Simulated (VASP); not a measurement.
# Bi4Te3Se3 (Cm) in VASP: relaxation of cell and atoms with PBEsol

Aim: the relaxation of cell and atoms of Bi4Te3Se3 with PBEsol.

All numbers are computed with VASP 6.6.1; they aren't measurements. Logs are shortened: lines on timing, memory, paths and dates and some standing lists are left out, and cuts for length are marked.

### 1 The structure

Symmetry: Cm, No. 8, monoclinic system. Conventional cell: a = 20.721 Å, b = 4.321 Å, c = 7.485 Å, α = 90.00°, β = 96.92°, γ = 90.00°. Bi (site symmetry m) has 3 Se at 2.97 Å and 3 Te at 3.20 Å as nearest neighbours. Around Bi (site symmetry m) lie 3 Se at 2.97 Å and 3 Te at 3.20 Å. Bi (site symmetry m) has 2 Se at 2.97 Å and 4 Te at 2.97 to 3.20 Å as nearest neighbours. Bi (site symmetry m) is surrounded by 5 Te at 2.97 to 3.20 Å and 1 Se at 2.97 Å. Te (site symmetry m) is surrounded by 6 Bi at 3.20 Å. Te (site symmetry m) has 6 Bi at 3.20 Å as nearest neighbours. Te (site symmetry m) is surrounded by 3 Bi at 2.97 Å. Se (site symmetry m) is surrounded by 3 Bi at 2.97 Å.

The cell comes from a database or a generator and needn't be the stable form of this composition.

### 2 Relaxation of cell and atoms, PBEsol

INCAR

```
PREC = Accurate
ENCUT = 600
EDIFF = 1E-6
ISMEAR = 0
SIGMA = 0.02
LREAL = F
LASPH = T
NELM = 80
ALGO = Normal
ISIF = 3
LWAVE = F
LCHARG = F
GGA = PS
IBRION = 2
NSW = 40
EDIFFG = -0.01
```

KPOINTS

```
regular mesh
0
Gamma
  3 2 3
```

POSCAR

```
Bi4Te3Se3
1.0
    2.1605918500      3.7422548600      0.0000000000
   -6.4817755500      3.7422548600      0.0000000000
    0.0000000000     -2.4948365700     10.2852180100
Bi Te Se
4 3 3
Direct
    0.0976525000      0.6992175000      0.1953050000
    0.5976525000      0.1992175000      0.1953050000
    0.4023475000      0.8007825000      0.8046950000
    0.9023475000      0.3007825000      0.8046950000
    0.0000000000      0.0000000000      0.0000000000
    0.5000000000      0.5000000000      0.0000000000
    0.3235725000      0.1078575000      0.6471450000
    0.8235725000      0.6078575000      0.6471450000
    0.1764275000      0.3921425000      0.3528550000
    0.6764275000      0.8921425000      0.3528550000
```

Potentials or basis: VASP PAW PBE potentials, release 64 (Bi_d, Te, Se).

On the command line:

```console
> cat potpaw_PBE.64/Bi_d/POTCAR potpaw_PBE.64/Te/POTCAR potpaw_PBE.64/Se/POTCAR > POTCAR
> mpirun -np 1 vasp_std > vasp.out
```

OUTCAR:

```text
PREC = Accurate
   ENCUT = 600
   EDIFF = 1E-6
   ISMEAR = 0
   LREAL = F
   LASPH = T
   NELM = 80
   ISIF = 3
   GGA = PS
   IBRION = 2
   NSW = 40
   EDIFFG = -0.01

 ion  position               nearest neighbor table
   1  0.098  0.699  0.195-  10 2.97   9 2.97  10 2.97   5 3.20   6 3.20   6 3.20
   2  0.598  0.199  0.195-   9 2.97  10 2.97   9 2.97   6 3.20   5 3.20   5 3.20
   3  0.402  0.801  0.805-   8 2.97   7 2.97   8 2.97   6 3.20   5 3.20   5 3.20
   4  0.902  0.301  0.805-   7 2.97   8 2.97   7 2.97   5 3.20   6 3.20   6 3.20
   5  0.000  0.000  0.000-   1 3.20   4 3.20   3 3.20   2 3.20   2 3.20   3 3.20
   6  0.500  0.500  0.000-   2 3.20   3 3.20   1 3.20   4 3.20   1 3.20   4 3.20
   7  0.324  0.108  0.647-   4 2.97   3 2.97   4 2.97
   8  0.824  0.608  0.647-   3 2.97   4 2.97   3 2.97
   9  0.176  0.392  0.353-   2 2.97   1 2.97   2 2.97
  10  0.676  0.892  0.353-   1 2.97   2 2.97   1 2.97

  LATTYP: Found a base centered monoclinic cell.
 ALAT       =    20.7211738944
 B/A-ratio  =     0.2085395221
 C/A-ratio  =     0.3612010476
 COS(beta)  =    -0.1204003490

  Lattice vectors:

 A1 = (   0.0000000000,  -2.4948365700,  10.2852180100)
 A2 = (   2.1605918500,   1.2474182900,  10.2852180100)
 A3 = (  -6.4817755500,   3.7422548600,   0.0000000000)

Analysis of symmetry for initial positions (statically):
=====================================================================
 Subroutine PRICEL returns:
 Original cell was already a primitive cell.

 Routine SETGRP: Setting up the symmetry group for a
 base centered monoclinic supercell.

 Subroutine GETGRP returns: Found  2 space group operations
 (whereof  2 operations were pure point group operations)
 out of a pool of  4 trial point group operations.

The static configuration has the point symmetry C_1h.

Analysis of symmetry for dynamics (positions and initial velocities):
=====================================================================
 Subroutine PRICEL returns:
 Original cell was already a primitive cell.

 Routine SETGRP: Setting up the symmetry group for a
 base centered monoclinic supercell.

 Subroutine GETGRP returns: Found  2 space group operations
 (whereof  2 operations were pure point group operations)
 out of a pool of  4 trial point group operations.

The dynamic configuration has the point symmetry C_1h.

 Subroutine INISYM returns: Found  2 space group operations
 (whereof  2 operations are pure point group operations),
 and found     1 'primitive' translations

----------------------------------------------------------------------------------------

                                     Primitive cell

  volume of cell :     332.6439

  direct lattice vectors                    reciprocal lattice vectors
     2.160591850  3.742254860  0.000000000     0.115709036  0.200413929  0.048613457
    -6.481775550  3.742254860  0.000000000    -0.115709036  0.066804643  0.016204486
     0.000000000 -2.494836570 10.285218010     0.000000000  0.000000000  0.097226913

  length of vectors
     4.321183701  7.484509718 10.583473864     0.236469009  0.134588360  0.097226913

  position of ions in fractional coordinates (direct lattice)
     0.097652500  0.699217500  0.195305000
     0.597652500  0.199217500  0.195305000
     0.402347500  0.800782500  0.804695000
     0.902347500  0.300782500  0.804695000
     0.000000000  0.000000000  0.000000000
     0.500000000  0.500000000  0.000000000
     0.323572500  0.107857500  0.647145000
     0.823572500  0.607857500  0.647145000
     0.176427500  0.392142500  0.352855000
     0.676427500  0.892142500  0.352855000

  ion indices of the primitive-cell ions
   primitive index   ion index
                 1           1
                 2           2
                 3           3
                 4           4
                 5           5
                 6           6
                 7           7
                 8           8
                 9           9
                10          10

----------------------------------------------------------------------------------------

 KPOINTS: regular mesh

Automatic generation of k-mesh.
 Grid dimensions read from file:
 generate k-points for:    3    2    3

 Generating k-lattice:

  Cartesian coordinates                     Fractional coordinates (reciprocal lattice)
     0.038569679  0.066804643  0.016204486     0.333333333  0.000000000  0.000000000
    -0.057854518  0.033402322  0.008102243     0.000000000  0.500000000  0.000000000
     0.000000000  0.000000000  0.032408971     0.000000000  0.000000000  0.333333333

  Length of vectors
     0.078823003  0.067294180  0.032408971

  Shift w.r.t. Gamma in fractional coordinates (k-lattice)
     0.000000000  0.000000000  0.000000000

 Subroutine IBZKPT returns following result:
 ===========================================

 Found      8 irreducible k-points:

 Following reciprocal coordinates:
            Coordinates               Weight
  0.000000  0.000000  0.000000      1.000000
  0.333333  0.000000  0.000000      4.000000
 -0.000000  0.500000  0.000000      1.000000
  0.333333  0.500000  0.000000      4.000000
  0.000000  0.000000  0.333333      2.000000
  0.333333  0.000000  0.333333      2.000000
 -0.000000  0.500000  0.333333      2.000000
  0.333333  0.500000  0.333333      2.000000
   k-points           NKPTS =      8   k-points in BZ     NKDIM =      8   number of bands    NBANDS=     57
   number of dos      NEDOS =    301   number of ions     NIONS =     10
   total plane-waves  NPLWV = 194400
   dimension x,y,z NGX =    36 NGY =   60 NGZ =   90
   dimension x,y,z NGXF=    72 NGYF=  120 NGZF=  180
   ions per type =               4   3   3
   NGX,Y,Z   is equivalent  to a cutoff of  13.85, 13.33, 14.14 a.u.
   NGXF,Y,Z  is equivalent  to a cutoff of  27.70, 26.65, 28.27 a.u.
 SYSTEM =  unknown system
   PREC   = accura    normal or accurate (medium, high low for compatibility)
   ISTART =      0    job   : 0-new  1-cont  2-samecut
   ICHARG =      2    charge: 1-file 2-atom 10-const
   ISPIN  =      1    spin polarized calculation?
   LNONCOLLINEAR =      F non collinear calculations
   LSORBIT =      F    spin-orbit coupling
   LASPH  =      T    aspherical Exc in radial PAW
   ENCUT  =  600.0 eV  44.10 Ry    6.64 a.u.   8.63 14.95 21.14*2*pi/ulx,y,z
   NELM   =     80;   NELMIN=  2; NELMDL= -5     # of ELM steps
   EDIFF  = 0.1E-05   stopping-criterion for ELM
   LREAL  =      F    real-space projection
   EDIFFG = -.1E-01   stopping-criterion for IOM
   NSW    =     40    number of steps for IOM
   IBRION =      2    ionic relax: 0-MD 1-quasi-New 2-CG
   NFREE  =      1    steps in history (QN), initial steepest desc. (CG)
   ISIF   =      3    stress and relaxation
   ISYM   =      2    0-nonsym 1-usesym 2-fastsym
   POTIM  = 0.5000    time-step for ionic-motion
   TEBEG  =    0.0;   TEEND  =   0.0 temperature during run
   PSTRESS=    0.0 pullay stress
   NELECT =      96.0000    total number of electrons
   NUPDOWN=      -1.0000    fix difference up-down
   EMIN   =  10.00;   EMAX   =-10.00  energy-range for DOS
   EFERMI =   0.00;   METHOD = LEGACY
   ISMEAR =     0;   SIGMA  =   0.02  broadening in eV -4-tet -1-fermi 0-gaus
   EFERMI_NEDOS =   21; number of points for ismear=-14 and -15
   IALGO  =     38    algorithm
   IMIX   =      4    mixing-type and parameters
     AMIX     =   0.40;   BMIX     =  1.00
     AMIX_MAG =   1.60;   BMIX_MAG =  1.00
  volume/ion in A,a.u.               =      33.26       224.48
  Fermi-wavevector in a.u.,A,eV,Ry     =   1.081862  2.044424 15.924617  1.170426
  Thomas-Fermi vector in A             =   2.217890
   LORBIT       =      0    0 simple, 1 ext, 2 COOP (PROOUT), +10 PAW based schemes
   GGA     = PS    functional components
   LHFCALC =     F    Hartree Fock is set to
   AEXX    =    0.0000 exact exchange contribution
   IVDW    =     0    specifies the selected vdW correction
   LEPSILON=     F    determine dielectric tensor
   LRPA    =     F    only Hartree local field effects (RPA)
 conjugate gradient relaxation of ions
 non-spin polarized calculation
 Gauss-broadening in eV      SIGMA  =   0.02
  energy-cutoff  :      600.00
  volume of cell :      332.64
 maximum number of plane-waves:     11133
 NGX is ok and might be reduce to    36
   NGX = 17   NGY = 29   NGZ = 43

--------------------------------------- Ionic step        1  -------------------------------------------

 number of electron      95.9999999 magnetization

 Free energy of the ion-electron system (eV)
  ---------------------------------------------------
  ext. energy  EPLUGINS =         0.00000000
  ---------------------------------------------------
  free energy    TOTEN  =       -41.69572351 eV

  energy without entropy =      -41.69572351  energy(sigma->0) =      -41.69572351

 E-fermi :   4.5329     XC(G=0):  -9.2160

 val. band max:        4.4089488397   @ k =   0.0000   0.0000   0.0000
 cond. band min:       4.9970133247   @ k =   0.0000   0.0000   0.0000
 fundamental gap:      0.5880644850
 Fermi energy:         4.5329477115

 k-point     1 :       0.0000    0.0000    0.0000
  band No.  band energies     occupation
      1     -18.3820      2.00000
      2     -18.3634      2.00000
      3     -18.3612      2.00000
      4     -18.3609      2.00000
      5     -18.3595      2.00000
      6     -18.3567      2.00000
[... 594 lines left out ...]
  FREE ENERGIE OF THE ION-ELECTRON SYSTEM (eV)
  ---------------------------------------------------
  free  energy   TOTEN  =       -41.8955663912 eV

  energy  without entropy=      -41.8955663912  energy(sigma->0) =      -41.89556639

[... ionic steps 4 to 33 ...]

--------------------------------------- Ionic step       34  -------------------------------------------

 number of electron      96.0000008 magnetization

------------------------ aborting loop because EDIFF is reached ----------------------------------------

  FORCE on cell =-STRESS in cart. coord.  units (eV):
  Direction    XX          YY          ZZ          XY          YZ          ZX
  --------------------------------------------------------------------------------------
  -------------------------------------------------------------------------------------
  Total       -0.0090235      0.0056159     -0.0022789      0.0126781     -0.0047729      0.0082670
  in kB       -0.0465837      0.0289921     -0.0117648      0.0654506     -0.0246401      0.0426784
  external PRESSURE =      -0.0097855 kB  Pullay stress =       0.0000000 kB
[... 73 lines left out ...]
  energy  without entropy=      -42.0543563322  energy(sigma->0) =      -42.05435633

--------------------------------------- Ionic step       36  -------------------------------------------

 number of electron      96.0000008 magnetization

 Free energy of the ion-electron system (eV)
  ---------------------------------------------------
  ext. energy  EPLUGINS =         0.00000000
  ---------------------------------------------------
  free energy    TOTEN  =       -42.05438688 eV

  energy without entropy =      -42.05438688  energy(sigma->0) =      -42.05438688

 E-fermi :   5.5963     XC(G=0):  -9.5808

 val. band max:        5.4590857697   @ k =   0.0000   0.0000   0.0000
 cond. band min:       5.8020580690   @ k =   0.0000   0.0000   0.0000
 fundamental gap:      0.3429722993
 Fermi energy:         5.5963044942

 k-point     1 :       0.0000    0.0000    0.0000
  band No.  band energies     occupation
      1     -17.6436      2.00000
      2     -17.6302      2.00000
      3     -17.6280      2.00000
      4     -17.6220      2.00000
      5     -17.6182      2.00000
      6     -17.6061      2.00000
[... 506 lines left out ...]
  FREE ENERGIE OF THE ION-ELECTRON SYSTEM (eV)
  ---------------------------------------------------
  free  energy   TOTEN  =       -42.0543868825 eV

  energy  without entropy=      -42.0543868825  energy(sigma->0) =      -42.05438688

 reached required accuracy - stopping structural energy minimisation
```

Wall time 52 min (1 thread of Intel Xeon 6975P-C (Granite Rapids), shared host); peak memory 0.58 GiB.

Results:

- Free energy: -42.0544 eV
- Relaxed volume: 31.05 Å³/atom
- Relaxed cell: a = 4.301 Å, b = 7.348 Å, c = 10.141 Å, α = 97.33°, β = 102.24°, γ = 90.00°
- Space group after relaxing (to 0.05 Å): Cm (No. 8)
- Energy gained by relaxing: 35.9 meV/atom
- Ionic steps: 36
- Pressure after relaxing: 0.0 GPa
- Largest force after relaxing: 0.010 eV/Å
- Band gap on the k mesh: 0.34 eV, direct

Forces on the atoms (eV/Å):
```
Bi   0.002 -0.001 -0.003
Bi  -0.002  0.001 -0.008
Bi   0.002 -0.001  0.003
Bi  -0.003  0.002  0.009
Te   0.000  0.000  0.000
Te  -0.001  0.001  0.001
Te   0.000  0.000 -0.001
Se   0.001  0.000  0.010
Se   0.002 -0.001 -0.009
Se  -0.001  0.000 -0.002
```

The path:
```csv
step,energy change (eV),largest force (eV/Å),pressure (GPa),volume (Å³)
1,0.0000,0.9539,-1.62,332.64
2,-0.1997,0.9049,1.21,316.72
3,-0.1998,0.8986,1.13,317.11
4,-0.2938,0.3944,0.32,321.50
5,-0.3012,0.2230,0.07,323.16
6,-0.3095,0.1740,-0.15,323.91
7,-0.3129,0.1177,-0.39,324.78
8,-0.3178,0.1386,-0.16,323.14
9,-0.3197,0.1585,0.05,321.60
10,-0.3197,0.1618,0.08,321.34
11,-0.3222,0.1336,0.06,321.13
12,-0.3279,0.0931,0.03,320.49
13,-0.3304,0.1323,-0.03,319.21
14,-0.3309,0.1139,-0.01,319.58
15,-0.3353,0.1011,-0.06,319.07
16,-0.3401,0.1129,-0.14,317.67
17,-0.3430,0.1405,0.02,315.97
18,-0.3433,0.1569,0.11,315.08
19,-0.3471,0.1274,0.05,314.47
20,-0.3516,0.1075,-0.10,312.64
21,-0.3544,0.0838,0.12,310.71
22,-0.3545,0.0802,0.15,310.41
23,-0.3571,0.0387,-0.02,310.80
24,-0.3571,0.0410,-0.04,310.84
25,-0.3577,0.0438,0.01,310.44
26,-0.3578,0.0458,0.04,310.16
27,-0.3582,0.0203,0.00,310.30
28,-0.3582,0.0221,-0.01,310.32
29,-0.3583,0.0193,0.00,310.22
30,-0.3584,0.0159,0.05,309.99
31,-0.3585,0.0161,0.02,310.18
32,-0.3585,0.0172,0.01,310.27
33,-0.3585,0.0179,0.00,310.31
34,-0.3586,0.0159,0.00,310.35
35,-0.3586,0.0130,0.01,310.44
36,-0.3587,0.0100,-0.01,310.51
```

Final structure:
```
Bi Te Se
1.0
     2.15036    3.72453    0.00000
    -6.36370    3.67408   -0.02465
     0.01631   -2.49244    9.82977
Bi Te Se
4 3 3
Direct
  0.10536 0.70241 0.21073
  0.60779 0.20353 0.21557
  0.39672 0.79426 0.79343
  0.89491 0.30347 0.78981
  0.00131 0.00196 0.00262
  0.50261 0.49782 0.00523
  0.30660 0.10133 0.61319
  0.81963 0.60745 0.63927
  0.18297 0.39613 0.36594
  0.68210 0.89165 0.36421
```

Caveat: the k mesh is coarse (spacing up to 0.50 Å⁻¹), so the values aren't converged; the PAW data sets were made with another functional, which shifts forces and pressure a little; spin-orbit coupling is left out, which as a rule narrows the gap of such compounds by several tenths of an eV; an odd mesh through Γ misses points on the zone boundary, where band edges often lie; this functional lacks dispersion, which binds the layers, so the pressure and a relaxed spacing across them are unreliable. A hybrid or GW would open this gap; PBEsol tends to underestimate it.
